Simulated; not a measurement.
Space group P6_3/mmc (No. 194). a = 3.294 Å, b = 3.294 Å, c = 35.263 Å, α = 90.00°, β = 90.00°, γ = 120.00°
| atom | site | symmetry | x | y | z |
| --- | --- | --- | --- | --- | --- |
| Hf | 4f | 3m. | 0.3333 | 0.6667 | 0.1101 |
| Hf | 2c | -6m2 | 0.3333 | 0.6667 | 0.2500 |
| Hf | 4e | 3m. | 0.0000 | 0.0000 | 0.1784 |
| Cl | 4f | 3m. | 0.6667 | 0.3333 | 0.0592 |

Equation of state of this Hf$_{5}$Cl$_{2}$ structure (not necessarily the ground state), with shape and atoms relaxed at each volume where symmetry leaves them free. It has no gap at any of these volumes. Level of theory: DFT PBE, scalar-relativistic, plane waves, PAW.

Cutoff 420 eV; k points 12×12×1 on the computed 14-atom cell (Γ-centred); Gaussian smearing, width 0.10 eV; no spin polarisation.

```tsv
V (Å³/atom)	E − E(largest V) (meV/atom)	P (GPa)
20.827	32.39	5.82
21.537	12.81	3.15
22.247	3.33	1.31
22.957	0.03	0.35
23.667	-0.55	0.00
24.377	-0.38	-0.06
25.087	-0.17	-0.04
26.033	0.00	0.00
```

**Question.** Fit a third-order Birch–Murnaghan equation, E = E0 + (9V0B0/16)·[(x − 1)³B0' + (x − 1)²(6 − 4x)] with x = (V0/V)^(2/3), to E(V).

**Answer.** V0 = 23.51 Å³/atom, B0 = 13 GPa, B0' = 32.0. B0' is unusual or poorly fixed by this range.

Spin-orbit coupling is left out, which matters for the bands of heavy elements. The cell holds layers, chains or molecules and no dispersion correction was added, so their binding is poorly described.

The slope of the tabulated pressures gives B = 9 GPa at V0, so the fit is only rough here.

The cell was found from a proposed guess, not taken from experiment.

Time and hardware: of two of the runs behind this (PBE cell relaxation; inputs of 14 atoms), the shorter took 84 s of wall time and the longer 5.7 min, on one thread of Intel Xeon 6975P-C (Granite Rapids). Launch command: `dft run input.yaml --threads 1 --pin off --max-ram 2560MiB --backend cpu --events-out ev --progress --plain --runs-dir out`. The hosts were shared, and the program was a development build.
